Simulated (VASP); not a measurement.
# Si: ion-clamped dielectric tensor, by form of the calculation

Si, Fd-3m (no. 227), 2 atoms in the cell. LDA, ion-clamped dielectric tensor and Born charges; PAW potentials Si (LDA set).

| Form of the calculation | Ion-clamped dielectric constant, mean | Refractive index at zero frequency, mean | Time (s) |
|---|---|---|---|
| usual: local fields of Hartree and exchange-correlation potentials | 13.71 | 3.70 | 85 |
| Hartree local fields alone (LRPA) | 13.08 | 3.62 | 80 |
| momentum operator form (LNABLA) | 16.11 | 4.01 | 98 |

## Input of the first row

INCAR:
```
SYSTEM = Si
PREC = Accurate
ENCUT = 320
EDIFF = 1E-8
ISMEAR = 0
SIGMA = 0.02
LREAL = .FALSE.
LASPH = .TRUE.
ALGO = Normal
NELM = 120
LWAVE = .FALSE.
LCHARG = .FALSE.
GGA = CA
LEPSILON = .TRUE.
KPAR = 2
```

KPOINTS:
```
k-points
0
Gamma
  10 10 10
```

POSCAR:
```
Si
1.0
    0.0000000000      2.7014383423      2.7014383423
    2.7014383423      0.0000000000      2.7014383423
    2.7014383423      2.7014383423      0.0000000000
Si
2
Direct
    0.5000000000      0.5000000000      0.5000000000
    0.7500000000      0.7500000000      0.7500000000
```

Commands:
```
cat potpaw_LDA.64/Si/POTCAR > POTCAR
mpirun -np 2 vasp_std > vasp.out
```

Changes of the last row against the first:
```
+ LNABLA = True
```

VASP 6.6.1 took 85 s on 2 cores (AMD EPYC 7R43 (Zen 3)), a shared host.
